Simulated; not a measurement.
# Which state of Al11NiN12 comes out lowest in this cell?

System: Al11NiN12, a small unrelaxed cell with one substitutional d or f atom; the cell holds 24 atoms. One Al of COD entry 1523095 is replaced by Ni, with no charge compensation. Forces or pressure are large, so the cell is far from its computed equilibrium.

```xyz
24
Lattice="0.0000 3.9560 3.9560 5.9340 0.0000 5.9340 3.9560 3.9560 0.0000" Properties=species:S:1:pos:R:3 pbc="T T T"
N     1.9780    1.9780    1.9780
N     3.9560    3.9560    1.9780
N     3.9560    1.9780    3.9560
N     5.9340    3.9560    3.9560
N     5.9340    1.9780    5.9340
N     7.9120    3.9560    5.9340
N     1.9780    3.9560    3.9560
N     3.9560    5.9340    3.9560
N     3.9560    3.9560    5.9340
N     5.9340    5.9340    5.9340
N     5.9340    3.9560    7.9120
N     7.9120    5.9340    7.9120
Al    0.0000    0.0000    0.0000
Al    1.9780    1.9780    0.0000
Al    1.9780    0.0000    1.9780
Al    3.9560    1.9780    1.9780
Al    3.9560    0.0000    3.9560
Ni    5.9340    1.9780    3.9560
Al    0.0000    1.9780    1.9780
Al    1.9780    3.9560    1.9780
Al    1.9780    1.9780    3.9560
Al    3.9560    3.9560    3.9560
Al    3.9560    1.9780    5.9340
Al    5.9340    3.9560    5.9340
```

Site labels below count the atoms in this order, from 1.

All numbers below come from DFT, PBE+U, PAW, plane waves, scalar-relativistic (development build ahead of 0.2.0).

| Setting | Value |
| --- | --- |
| Hubbard term (Dudarev form) | U − J = 5.6 eV on Ni d, on Löwdin-orthonormalised all-electron atomic orbitals |
| Plane-wave cutoff | 420 eV |
| k-point mesh | 2×1×2 (Γ-centred) |
| Occupations | Fermi–Dirac smearing, 0.02 eV |
| Valence electrons | 111 |

The total moment includes the space between the atomic spheres.

A static U favours moments and orbital order; the result depends on U and need not be the measured state. With one magnetic atom in the cell its copies can only be parallel; orders in a larger cell may lie lower.

The mesh is coarse, so energy differences (and at times their sign) aren't converged.

The order of the states may change once the cell relaxes. “Lowest” means lowest among the runs made in this cell.

“Plain SCF” means no search for lower states. Ends within 0.2 meV/atom and 0.1 μB count as one state.

Problem. Predict the lowest-energy solution among 12 converged runs.

Solution. Spin-polarised, site moments Ni18 1.10 μB, total 1.00 μB per cell, no gap on the k-mesh.

Problem. What is the energy gained by magnetism, per atom?

Solution. 19.7 meV/atom (0.47 eV per cell); the unpolarised solution has no gap on the mesh and a pressure of 26.5 GPa against 27.3 GPa.

Problem. Start: whole orbital fillings typed, random choice 1 of orbitals (Ni18 5 up 3 down), symmetry off, plain SCF [spin density started apart from these, at Ni18 2.00 μB]. Give the end state and its height above the lowest.

Solution. It converges in 42 iterations to a state 63.0 meV/atom above the lowest: spin-polarised, site moments Ni18 1.81 μB, total 3.00 μB per cell, a gap of 0.24 eV on the k-mesh.

Problem. Which atoms feel the largest force in the lowest state, and how large is it?

Solution. N4, N11: 1.11 eV/Å.

Launched as:
```sh
dft run input.yaml --threads 4 --pin off --max-ram 9216MiB --backend cpu --events-out ev --progress --plain --runs-dir out
```

Machine: 4 threads of Arm Neoverse V1 (shared host).

Problem. About how long does the run “the moments in brackets, symmetry off, plain SCF [Ni18 2.00 μB]” take there, and how much memory does it need?

Solution. 4.7 s, 0.67 GiB (14 iterations, 4 k-points after symmetry).
